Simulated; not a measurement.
## Relaxing rubidium (fcc)

The calculation used DFT, PBEsol, plane waves (420 eV) with PAW, scalar-relativistic. The PAW files were generated under PBE, with cores re-solved for the functional.

k-point mesh 8×8×8, Fermi-Dirac smearing 0.1 eV, no spin polarisation. Cell and atoms relax.

Starting structure:

```cif
data_structure
_symmetry_space_group_name_H-M 'P 1'
_symmetry_Int_Tables_number 1
_cell_length_a 4.9757
_cell_length_b 4.9757
_cell_length_c 4.9757
_cell_angle_alpha 60.000
_cell_angle_beta 60.000
_cell_angle_gamma 60.000
_cell_volume 87.10
loop_
_atom_site_label
_atom_site_type_symbol
_atom_site_fract_x
_atom_site_fract_y
_atom_site_fract_z
_atom_site_occupancy
Rb1 Rb 0.00000 0.00000 0.00000 1
```

**Question.** What cell does the relaxation end in?

**Answer.** Fm-3m with a = 7.037 Å; 87.10 Å³ per atom against 87.10 at the start (0.0 %).

**Question.** How much energy does the relaxation gain?

**Answer.** 0.0 meV per atom.

Path of the relaxation (the plane waves are chosen anew near the end, which can shift the energy a little):

| step | E − E(final) (meV/atom) | V (Å³/atom) | P (GPa) | max force (eV/Å) |
| --- | --- | --- | --- | --- |
| 0 | 0.00 | 87.104 | 0.00 | 0.000 |
| 1 | 0.00 | 87.104 | 0.00 | 0.000 |

The PBEsol relaxation behind this took 1.3 s on 2 threads of Intel Xeon Platinum 8559C (Emerald Rapids). The host was shared with other jobs. The program was a development build.
